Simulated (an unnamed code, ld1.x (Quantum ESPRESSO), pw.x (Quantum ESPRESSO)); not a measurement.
# From atom to crystal: TM potential for tungsten (W)

* Element: tungsten (W)
* Generator: ld1.x (Quantum ESPRESSO) 7.5
* Type: norm-conserving Troullier–Martins (Kleinman–Bylander form)
* Functional: PBEsol
* Relativity: scalar-relativistic
* Frozen core: [Xe] 4f14
* Valence charge: 6
* Reference configuration: 5d4 6s2 6p0
* Partial waves: 6p (bound, empty): rc 2.70 bohr; 5d (bound): rc 2.05 bohr; 6s (bound): rc 2.60 bohr
* Local potential: the s channel
* Core correction: a·sin(br)/r model core, default radius (core density twice the valence density)

Atomic tests: cutoffs needed: 30 Ry and 35 Ry (the cutoffs (Ry, on a coarse ladder) from which the occupation-weighted sum of valence levels, in a spherical-Bessel basis at the reference potential, stays within 10 and 1 mRy of its value at 400 Ry); ghost test: no extra level below or beside the all-electron valence levels (p, d, s, f tested) (spherical-Bessel basis up to 400 Ry, 20 bohr box); largest excitation error: -200 meV (all-electron minus pseudo) for 5d3 6s0 6p0, out of 7 test configurations.

Crystal test: sc W in pw.x 7.5, no spin, 13³ k-points, Fermi–Dirac smearing 0.01 Ry, cutoffs 50/200 Ry. The reference is all-electron LAPW (unnamed code) with the same functional, mesh and smearing; V0 and B0 come from Birch–Murnaghan fits to the pressures at five volumes. Errors are pseudo minus all-electron; Δ is the rms difference of the E(V) curves that follow from these fits, minima aligned, over ±6 % about the mean V0. Mesh and smearing are coarse, so the numbers serve the comparison and aren't converged zero-temperature values; the lattice is a test structure that the element need not adopt.

All-electron: a0 = 2.607 Å (V0 = 17.72 Å³/atom), B0 = 229.4 GPa.

Question: How far does the potential miss the all-electron equation of state?

Answer: mean pressure error (GPa): +7.48; a0 (Å): 2.635; a0 error (%): +1.06; B0 error (%): -1.8; Δ (meV/atom): 28.4. The largest radius (2.70 bohr) exceeds half the bond length (2.47 bohr), so the spheres overlap, which is one possible source of error among others. This is a poor potential for the solid.

| V (Å³/atom) | P all-electron (GPa) | P pseudo (GPa) |
| --- | --- | --- |
| 16.958 | 11.08 | 19.97 |
| 17.405 | 4.30 | 12.42 |
| 17.851 | -1.64 | 5.78 |
| 18.297 | -6.85 | -0.07 |
| 18.744 | -11.42 | -5.23 |

Question: At the middle volume, how do free energy and pressure move when the wave cutoff is lowered (ecutrho kept at four times it)?

Answer:

| cutoff (Ry) | shift of F (meV/atom) | shift of P (GPa) |
| --- | --- | --- |
| 22 | +996.8 | -37.97 |
| 30 | +67.1 | -4.54 |
| 40 | +2.2 | +0.05 |

The run at the middle volume (84 k-points, 7 iterations) took about 6 s on one core of a shared host (Neoverse-V1, 32 threads, 247 GiB, load 17).
